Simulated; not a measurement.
Rocksalt CsI (r2SCAN geometry), in the program:

```
CELL_PARAMETERS angstrom
0.00000 3.89321 3.89321
3.89321 0.00000 3.89321
3.89321 3.89321 0.00000
ATOMIC_POSITIONS crystal
Cs 0.00000 0.00000 0.00000
I 0.50000 0.50000 0.50000
```

G0W0@PBE with 443 empty bands, a screening cutoff of 140 eV and a 4×4×4 mesh (PAW, contour deformation) gives 6.032 eV over the mesh points, from a PBE gap of 3.925 eV; it sums over 456 bands with 459 plane waves in the screening and a wave cutoff of 420 eV. G0W0 values are finite-basis, finite-mesh values. No spin polarisation. The prototype was imposed, so other structures may be more stable.

Task: Estimate the gap with starting point HSE06.

Result: 6.484 eV (+0.452 eV), from a Kohn-Sham gap of 4.886 eV.

Task: Estimate the gap with starting point LDA.

Result: 5.851 eV (-0.181 eV), from a Kohn-Sham gap of 3.557 eV.

Spin-orbit coupling is left out, which matters wherever the heavy atoms make up the band edges.

Timing: 3 timed runs behind this (inputs of 2 atoms) took 1.8 to 8.1 min of wall time each, on 2 threads of Intel Xeon Platinum 8488C (Sapphire Rapids). The hosts were shared, and the program was a development build.
